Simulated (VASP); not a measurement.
# TaN: core levels, initial state, by functional and GGA

TaN, Fm-3m (no. 225), 2 atoms in the cell.

| Functional | GGA | LASPH | Core level of N (eV) | Core level of Ta (eV) | Time (s) |
|---|---|---|---|---|---|
| LDA | CA | .True. | 374.72 | 21.38 | 8.0 |
| PBE | PE | .True. | 378.56 | 21.27 | 12 |
| PBEsol | PS | .True. | 378.83 | 21.10 | 10 |
| RPBE | RP | .True. | 378.75 | 21.37 | 9.9 |
| PBE | PE | .False. | 378.56 | 21.27 | 8.1 |

Limits: Levels are depths of Ta 4f, N 1s below the Fermi level.

## Input of the first row

INCAR:
```
SYSTEM = TaN
ALGO = Normal
EDIFF = 1E-7
ENCUT = 600
GGA = CA
ICORELEVEL = 1
ISMEAR = 0
KPAR = 2
LASPH = .True.
LCHARG = .False.
LREAL = .False.
LWAVE = .False.
NELM = 120
PREC = Accurate
SIGMA = 0.02
```

KPOINTS:
```
k-points
0
Gamma
  9 9 9
```

POSCAR:
```
TaN
1.0
    0.0000000000      2.2113230000      2.2113230000
    2.2113230000      0.0000000000      2.2113230000
    2.2113230000      2.2113230000      0.0000000000
Ta N
1 1
Direct
    0.5000000000      0.5000000000      0.5000000000
    0.0000000000      0.0000000000      0.0000000000
```

Commands:
```
cat potpaw_LDA.64/Ta_pv/POTCAR potpaw_LDA.64/N/POTCAR > POTCAR
mpirun -np 2 vasp_std > vasp.out
```

Changes of the last row against the first:
```
- GGA = CA
- LASPH = True
+ GGA = PE
+ LASPH = False
- cat potpaw_LDA.64/Ta_pv/POTCAR potpaw_LDA.64/N/POTCAR > POTCAR
+ cat potpaw_PBE.64/Ta_pv/POTCAR potpaw_PBE.64/N/POTCAR > POTCAR
```

VASP 6.6.1 took 8.0 s on 2 cores (Intel Xeon Platinum 8259CL @ 2.50GHz (Skylake/Cascade Lake)), a shared host.
